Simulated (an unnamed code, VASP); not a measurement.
**BAs: VASP beside the unnamed code**

```
CELL_PARAMETERS angstrom
3.38436 0.00000 0.00000
-1.69218 2.93094 0.00000
0.00000 0.00000 23.80000
ATOMIC_POSITIONS crystal
B 0.33333 0.66667 0.37815
As 0.66667 0.33333 0.37815
```

The cell was built by a generator and needn't be a form met in nature.

Alike in both runs: functional PBE; k mesh 9 × 9 × 1; occupations gaussian, width 0.02 eV; no spin polarisation.

The unnamed code relaxed the structure, and its values are those at the end. VASP's run is a single point on that final structure, the one shown.

|  | VASP | unnamed code |
| --- | --- | --- |
| version | VASP 6.6.1 | unnamed code |
| potentials or method | VASP PAW PBE potentials, release 64 (B, As) | scalar-relativistic, plane waves, PAW |
| plane-wave cutoff (eV) | 520 | 420 |
| valence electrons in the cell | 8 | 18 |

VASP gave:

```
gap on the k mesh at the Fermi level (eV) : 0.75
least direct gap on the mesh (eV)         : 0.75
```

Question: Which values does the unnamed code return?

Answer: gap on the k mesh at the Fermi level (eV): 0.76; least direct gap on the mesh (eV): 0.76.

The two sets of potentials don't hold the same shells in valence.

Expect the measured gap to be larger: semilocal functionals such as PBE lack the derivative discontinuity.
